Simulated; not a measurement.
Theory: DFT PBE, scalar-relativistic, plane waves, PAW. Settings: cutoff 420 eV, Γ-centred meshes spaced at most about 0.3 Å⁻¹, and about 0.25 Å⁻¹ or finer for metals (2π included), Gaussian smearing. No spin polarisation in the final relaxations.

All energies are static (0 K, no zero-point motion).

Two relaxed structures of Tl3C:

1.

Space group P6_3/mmc (No. 194). a = 8.608 Å, b = 8.608 Å, c = 3.447 Å, α = 90.00°, β = 90.00°, γ = 120.00°
```csv
atom,site,symmetry,x,y,z
Tl,6h,mm2,0.4066,0.2033,0.7500
C,2d,-6m2,0.6667,0.3333,0.2500
```

2.

Space group P-6m2 (No. 187). a = 3.624 Å, b = 3.624 Å, c = 8.692 Å, α = 90.00°, β = 90.00°, γ = 120.00°
| atom | site | symmetry | x | y | z |
| --- | --- | --- | --- | --- | --- |
| Tl | 1d | -6m2 | 0.3333 | 0.6667 | 0.5000 |
| Tl | 2g | 3m. | 0.0000 | 0.0000 | 0.1738 |
| C | 1e | -6m2 | 0.6667 | 0.3333 | 0.0000 |

Task: Which form is favoured at zero pressure, and by what margin per atom?

Result: Cell 2 is lower, by 7 meV/atom. Cell 1 has space group P6_3/mmc (No. 194), 27.6 Å³/atom and no gap on its mesh; cell 2 has space group P-6m2 (No. 187), 24.7 Å³/atom and no gap. Counting Tl atoms around C (those within 1.25 times the shortest such distance or 1.15 times the sum of covalent radii), cell 1 and cell 2 both have C 6. The denser one is the lower, and pressure would at first widen the difference. Even the lower one lies +1.07 eV/atom against the reference forms of the elements (uncorrected), so neither is stable at this level. Both come from invented guesses.

For metals, differences of a few meV/atom aren't resolved. These runs have no spin–orbit coupling, which can matter for Tl. In P-6m2 an odd number of electrons in the primitive cell allows no gap without spin; a larger cell or a magnetic state could open one. A magnetic state wasn't ruled out in cells without spin, among them P-6m2. Cells relaxed within their symmetry can be saddle points.

Of two of the runs behind this (PBE cell relaxation; inputs of 4 to 8 atoms), the shorter took 1.8 min of wall time and the longer 3.2 min, on one thread of Arm Neoverse V1. Launch command: `dft run input.yaml --threads 1 --pin off --max-ram 2560MiB --backend cpu --events-out ev --progress --plain --runs-dir out`. The hosts were shared, and the program was a development build.
